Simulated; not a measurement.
# CoO, rocksalt type: two electronic states of one cell

An SCF can end in more than one state. Here CoO, rocksalt type, a structure type of another compound, with these elements put in, is run from each state found earlier: which lies lowest, and what else changes?

Method: DFT, PBE, with U_eff = 4.81 eV on Co d, plane waves, PAW.

## Step 1: Geometry

Symmetry: Fm-3m, No. 225, cubic system. The conventional cell has a = 4.341 Å, b = 4.341 Å, c = 4.341 Å, α = 90.00°, β = 90.00°, γ = 90.00°. Co (site symmetry m-3m) has 6 O at 2.17 Å as nearest neighbours. Around O (site symmetry m-3m) lie 6 Co at 2.17 Å.

Structure file:

```xyz
4
Lattice="4.3410 2.1705 2.1705 2.1705 4.3410 2.1705 2.1705 2.1705 4.3410" Properties=species:S:1:pos:R:3 pbc="T T T"
Co    0.0000    0.0000    0.0000
Co    4.3410    4.3410    4.3410
O     2.1705    2.1705    2.1705
O     6.5116    6.5116    6.5116
```

The states: A, Co1 up, Co2 up (collinear spin); B, Co1 up, Co2 down (collinear spin). Each run reads its own saved solution as saved_state.

## Step 2: Run from state A

input.yaml

```yaml
crystal:
  lattice:
    - [4.34103665, 2.17051832, 2.17051832]
    - [2.17051832, 4.34103665, 2.17051832]
    - [2.17051832, 2.17051832, 4.34103665]
  atoms:
    - { symbol: Co, position: [0.0, 0.0, 0.0], spin: 3.0 }
    - { symbol: Co, position: [0.5, 0.5, 0.5], spin: 3.0 }
    - { symbol: O, position: [0.25, 0.25, 0.25] }
    - { symbol: O, position: [0.75, 0.75, 0.75] }
  symmetry: { detect: false, time_reversal: true }
kpoints:
  mp_grid: { grid: [7, 7, 7], shift: [0.5, 0.5, 0.5] }
magnetization:
  spin_polarized: true
scf:
  occupations: { method: fermi_dirac, width: 0.0699 }
  lower_state_search: "off"
  max_iter: 200
hamiltonian:
  pseudopotentials: { kind: paw }
  xc: pbe
  hubbard:
    projectors: all-electron-ortho-atomic
    sites: [{ species: Co, l: d, u_eff: 4.81 }]
basis:
  ecutwfc: 420
  fft_grid_basis: typed
output:
  forces: true
  stress: true
  eigenvalues: true
  bader: true
  populations: true
  elf: true
  write_potential: true
  volumetric_format: npy
  dos:
    e_range: [-12, 8]
    de: 0.05
    projected: { site_lists: { Co: [Co], O: [O] } }
checkpoint:
  read: saved_state
```

## Step 4: Run from state B

Changes to input.yaml since step 2:

```diff
@@ -7,8 +7,15 @@
     - { symbol: Co, position: [0.0, 0.0, 0.0], spin: 3.0 }
-    - { symbol: Co, position: [0.5, 0.5, 0.5], spin: 3.0 }
+    - { symbol: Co, position: [0.5, 0.5, 0.5], spin: -3.0 }
     - { symbol: O, position: [0.25, 0.25, 0.25] }
     - { symbol: O, position: [0.75, 0.75, 0.75] }
-  symmetry: { detect: false, time_reversal: true }
 kpoints:
   mp_grid: { grid: [7, 7, 7], shift: [0.5, 0.5, 0.5] }
+  band_path:
+    path:
+      - [1.125, 1.125, 0.75]
+      - [0.0, 0.0, 0.0]
+      - [1.0, 1.0, 1.0]
+      - [1.0, 1.25, 0.75]
+      - [0.5, 1.0, 0.5]
+    npoints: 13
 magnetization:
```

(Steps that only read results are left out.)

Before running it: what results should come out? Wanted: for each run, free energy; largest site moment; size of the net moment; gap; pressure; largest force.

As calculated:

```
state  free energy (meV/atom)  largest site moment (μB)  size of the net moment (μB/cell)  gap (eV)  pressure (GPa)  largest force (eV/Å)  SCF cycles
    A                    30.9                      2.65                              6.00      1.44             0.0                  0.00          11
    B                     0.0                      2.60                              0.00      2.32            -1.7                  0.00           9
```

What this shows: State B lies lowest, 30.9 meV per atom under state A. Gaps that take in a band path and gaps read on the mesh alone aren't sampled alike. At the same volume their pressures differ by 1.7 GPa. Every run converged, so convergence alone does not show that a state is the lowest.

Keep in mind: gaps of Fe, Co and Ni magnets can come out low on these datasets.

Cost: of two timed runs behind this (inputs of 4 atoms), the shorter took 52 s of wall time and the longer 2.1 min, on one thread (processor not recorded). The program was a development build.
